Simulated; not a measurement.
**Charge transition levels of Cu started on a Ti site in rutile TiO2**

Supercell of 72 atoms (a = 9.183 Å, b = 9.183 Å, c = 8.817 Å, α = 90.00°, β = 90.00°, γ = 90.00°), the single k point (¼, ¼, ¼) without its symmetry partners, the program with PAW and plane waves, without spin–orbit coupling. Each charge state was relaxed with PBEsol; where several starts ran, each row takes the lowest. The valence top and gap of the host come from its small cell on a dense mesh, with the band extrema sought between the mesh points, lined up by the mean potential. Energies hold the monopole and alignment terms (assumed dielectric constant 100) and put the Fermi level at the host's valence top.

PBEsol (host gap 1.87 eV):

| charge | energy less that of q = +1 (eV) | moment (μB) | nearest atoms to the placed atom or the middle of the vacant sites (Å) |
| --- | --- | --- | --- |
| +1* | 0.000 | 2.0 | O 1.91, O 1.92, O 1.92, O 1.92, O 2.00, O 2.00 |
| 0* | -0.207 | 1.0 | O 1.93, O 1.93, O 1.93, O 1.93, O 2.00, O 2.00 |
| −1 | -0.298 | 2.0 | O 1.97, O 1.98, O 1.99, O 1.99, O 1.99, O 1.99 |
| −2 | 0.328 | 1.0 | O 1.99, O 2.00, O 2.00, O 2.01, O 2.06, O 2.06 |
| −3 | 1.676 | 0 (no spin) | O 2.01, O 2.01, O 2.09, O 2.09, O 2.10, O 2.10 |

**Question.** Where do the PBEsol transition levels lie? A level (q/q′) is [E(q′) − E(q)]/(q − q′).

**Answer.** Among the charges computed, from the valence top: (+1/0) at -0.21 eV (with a starred state), below the gap; (0/−1) at -0.09 eV (with a starred state), below the gap; (−1/−2) at 0.63 eV; (−2/−3) at 1.35 eV.

* the charge sits partly or wholly in a band of the host, so this cell can't place a level with this state, and a match or miss with it says little.

A level within a few tenths of an eV of an edge may be shallow, or near the edge only because that functional's gap is too small. A cell of this size at one k point can't place a shallow carrier.

Semilocal functionals tend to spread a hole or an electron that a hybrid traps.

By PBEsol the host's top filled band at this k point lies 0.16 eV below the valence top and its lowest empty band 0.14 eV above the conduction edge. A charge in those bands shifts the levels by as much, and the point-charge term doesn't apply to it.

A level outside the gap means that one of its two charge states isn't stable for a Fermi level in the gap, in this cell.

Within the gap, Cu on the Ti site acts as a deep acceptor with two levels, at 0.63 and 1.35 eV. Between them the −2 state, formally Cu(II), is the lowest of the charges computed; above the upper level it gives way to −3, formally Cu(I). The likely reason is the filling of σ-antibonding, eg-derived Cu–O states: from −1 to −3 each added electron weakens the bonds, and the listed Cu–O distances lengthen. In the −2 state, four shorter and two longer distances fit the Jahn–Teller distortion expected of d9, though rutile's own site is already distorted. The moment of 2.0 μB at −1 suggests two parallel holes, but can't tell d8 Cu(III) from Cu(II) with a hole on oxygen, which strong Cu–O covalency makes plausible. The closed d10 shell at −3 follows from formal electron counting, not from a test of its spin. Whether Cu prefers this site to an interstitial one, or binds an oxygen vacancy as charge compensation, remains open.

Wall-clock times: PBEsol single point (6 runs), 1.5 to 23 s each on 2 to 8 threads, plus one NVIDIA GB300 GPU for 2 of the runs; PBEsol relaxation (5 runs, 72 atoms), 6.7 to 15 s each on one NVIDIA GB200 or GB300 GPU, with 8 threads. They ran on 2 to 8 threads of Arm Neoverse V2 (where recorded), plus one NVIDIA GB200 or GB300 GPU for 7 of the runs. This isn't a like-for-like benchmark. Some machines were shared, and the program was a development build.
